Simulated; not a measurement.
TaO2, 3 atoms in the cell. The structure is trigonal, space group R-3m (No. 166). Conventional cell: a = 3.056 Å, b = 3.056 Å, c = 13.860 Å, α = 90.00°, β = 90.00°, γ = 120.00°. Around Ta (site symmetry -3m) lie 6 O at 2.09 Å. O (site symmetry 3m) is surrounded by 3 Ta at 2.09 Å. The cell was built by a generator and needn't be a form met in nature.

```yaml
Program: an electronic-structure code
Task: single point
Functional: PBE
Potentials_or_basis: built-in PAW
Cutoff: "420 eV (not typed: the program's choice for these potentials)"
k_mesh: 7 × 7 × 7
Occupations: gaussian, width 0.05 eV
Spin: collinear spin, ferromagnetic start
Starting_moments: "[0.5, 0.0, 0.0] μB"
Hubbard_terms: Ta d U = 5 eV
Hubbard_projectors: ortho-atomic (the default)
Double_counting: fll (the default)
```

Potentials or basis: built-in PAW.

The run is started by

```sh
$ dft run input.yaml --threads 2 --pin off --max-ram 5632MiB --backend cpu --events-out ev --progress --plain --runs-dir out
```

Hardware: 2 threads of Arm Neoverse V1, with other jobs on the host.

Problem. How long does it take, and how much memory?

Solution. Wall time 67 s on 2 threads of Arm Neoverse V1, with other jobs on the host, peak memory 0.8 GiB. Counts: scf iterations 36, plane waves 711, k points 100, bands 17.
